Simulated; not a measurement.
Energy ranking of MgTe5 structures

The calculation used an electronic-structure code, DFT PBE, scalar-relativistic, plane waves, PAW. Settings: cutoff 420 eV, Γ-centred meshes spaced at most about 0.3 Å⁻¹, and about 0.25 Å⁻¹ or finer for metals (2π included), Gaussian smearing. No spin polarisation.

Energies over the elements count from the elements' standard structures at the same level, with no fitted energy shifts.

These are static total energies at zero pressure. Larger cells and other orderings weren't all tried, so the list isn't exhaustive. These runs have no spin–orbit coupling, which can matter for Te. The reference form of Te is held partly by dispersion forces, which this level lacks.

Invented guesses were relaxed alike, and ends that match in structure were merged. ΔE counts from the first row. Coordination counts Te atoms around Mg (those within 1.25 times the shortest such distance or 1.15 times the sum of covalent radii, 1.27 where that leaves under three; a plus sign parts nearer from farther groups; the shortest distance is added where it exceeds 1.18 times the sum of covalent radii). The ends were matched against large subsets of the Crystallography Open Database and the Materials Project, so a missing match doesn't prove that a structure is unreported.

```csv
#,reached from,type and space group,atoms,Å³/atom,coordination,ΔE (meV/atom),gap on mesh (eV),in databases
1,random cell,P4/mmm (No. 123),6,36.3,Mg 6,0,0.00,no match
2,Mg5Pd type (P-62m),P-62m (No. 189),6,30.7,Mg 6,170,0.00,no match
3,NdZn5 type (P6/mmm),"CaCu5, P6/mmm (No. 191)",6,32.5,Mg 6+12 from 3.7 Å,490,0.00,no match
4,random cell,F-43m (No. 216),6,30.4,Mg 16 from 3.7 Å,530,0.00,no match
5,random cell,P-6m2 (No. 187),6,47.4,Mg 5,797,0.00,no match
```

The lowest: Space group P4/mmm (No. 123), tetragonal, a = 6.017 Å, c = 6.015 Å. Around Mg lie 6 Te at 3.01 Å; around Te on a site of symmetry 4/mmm lie 2 Mg at 3.01 Å and 4 Te at 3.01 Å; Te on a site of symmetry mmm is surrounded by 2 Te at 3.01 Å and 2 Mg at 3.01 Å; Te on a second site of symmetry mmm is surrounded by 4 Te at 3.01 Å. Its energy over the elements is −0.15 eV/atom. It lies below the elements, which doesn't yet make it stable against other compounds or structures. An observed structure of this formula, if there is one, may be missing.

```cif
data_structure
_symmetry_space_group_name_H-M 'P 1'
_symmetry_Int_Tables_number 1
_cell_length_a 6.0169
_cell_length_b 6.0169
_cell_length_c 6.0146
_cell_angle_alpha 90.000
_cell_angle_beta 90.000
_cell_angle_gamma 90.000
_cell_volume 217.75
loop_
_atom_site_label
_atom_site_type_symbol
_atom_site_fract_x
_atom_site_fract_y
_atom_site_fract_z
_atom_site_occupancy
Mg1 Mg 0.00000 0.00000 0.50000 1
Te1 Te 0.00000 0.00000 0.00000 1
Te2 Te 0.00000 0.50000 0.50000 1
Te3 Te 0.50000 0.00000 0.50000 1
Te4 Te 0.00000 0.50000 0.00000 1
Te5 Te 0.50000 0.00000 0.00000 1
```

The second: Space group P-62m (No. 189), hexagonal, a = 7.163 Å, c = 4.139 Å. Mg has 6 Te at 3.06 Å; Te on a site of symmetry m2m is surrounded by 2 Mg at 3.06 Å and 4 Te at 3.22 Å; Te on a site of symmetry -6 is surrounded by 6 Te at 3.22 Å. Counting Te atoms around Mg, the first and the second both have Mg 6. The first holds Te–Te bonds in all directions (shortest 3.01 Å); in the second the shortest Te–Te distance is 3.22 Å, near bonding range too. Cells relaxed within their symmetry can be saddle points.

```cif
data_structure
_symmetry_space_group_name_H-M 'P 1'
_symmetry_Int_Tables_number 1
_cell_length_a 7.1628
_cell_length_b 7.1628
_cell_length_c 4.1393
_cell_angle_alpha 90.000
_cell_angle_beta 90.000
_cell_angle_gamma 120.000
_cell_volume 183.92
loop_
_atom_site_label
_atom_site_type_symbol
_atom_site_fract_x
_atom_site_fract_y
_atom_site_fract_z
_atom_site_occupancy
Mg1 Mg 0.00000 0.00000 0.00000 1
Te1 Te 0.31385 0.00000 0.50000 1
Te2 Te 0.68615 0.68615 0.50000 1
Te3 Te 0.00000 0.31385 0.50000 1
Te4 Te 0.33333 0.66667 0.00000 1
Te5 Te 0.66667 0.33333 0.00000 1
```

Some candidate types were left out of the draw beforehand, so a known form may be missing.
